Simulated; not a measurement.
What a trial cell of Tl2As relaxes into

Theory: DFT PBE, scalar-relativistic, plane waves, PAW. Cutoff 420 eV, Γ-centred k mesh, Gaussian smearing, no spin polarisation in the final step.

The start puts Tl2As on the sites of a reported Hg2Rh cell (P4/mmm, No. 123), with As in place of Rh, Tl in place of Hg, at a guessed volume.

```
Tl As
1.0
     4.90214    0.00000    0.00000
     0.00000    4.90214    0.00000
     0.00000    0.00000    3.22931
Tl As
2 1
Direct
  0.00000 0.50000 0.50000
  0.50000 0.00000 0.50000
  0.00000 0.00000 0.00000
```

Steps on the 4×4×6 mesh (3 atoms). 7 of 7 steps are shown, and the free energy counts from the last. Trial steps that were taken back and renewals of the plane-wave basis can be among the rows.

| step | ΔF (meV/atom) | V (Å³/atom) | P (GPa) |
| --- | --- | --- | --- |
| 1 | 213.7 | 25.87 | 11.51 |
| 2 | 58.7 | 28.89 | 4.84 |
| 3 | 7.0 | 31.53 | 1.14 |
| 4 | 2.5 | 32.43 | 0.15 |
| 5 | 0.3 | 32.43 | 0.22 |
| 6 | 0.0 | 32.64 | 0.00 |
| 7 | 0.0 | 32.64 | 0.00 |

A final relaxation ran on a 10×10×12 mesh. The relaxed crystal, P4/mmm (No. 123):

```cif
data_structure
_symmetry_space_group_name_H-M 'P4/mmm'
_symmetry_Int_Tables_number 123
_cell_length_a 5.2397
_cell_length_b 5.2397
_cell_length_c 3.5512
_cell_angle_alpha 90.000
_cell_angle_beta 90.000
_cell_angle_gamma 90.000
_cell_volume 97.50
loop_
_atom_site_label
_atom_site_type_symbol
_atom_site_symmetry_multiplicity
_atom_site_Wyckoff_symbol
_atom_site_fract_x
_atom_site_fract_y
_atom_site_fract_z
_atom_site_occupancy
Tl1 Tl 2 e 0.00000 0.50000 0.50000 1
As1 As 1 a 0.00000 0.00000 0.00000 1
```

- Volume per atom: 32.50 Å³
- Density: 8.24 g/cm³
- Energy over the elements: 0.20 eV/atom
- Gap on the 10×10×12 mesh: 0 eV (a metal)

Formation energies are uncorrected and refer to the elements' standard structures at the same level.

The final run used a 10×10×12 mesh on its 3-atom cell and 0.10 eV smearing. For metals, differences of a few meV/atom aren't resolved. Spin–orbit coupling is left out.

A structure relaxed within its symmetry needn't be a true minimum.

Cost: 3 runs of about 4.9 core-minutes in all, on AMD EPYC 7R43 (Zen 3) (shared hosts).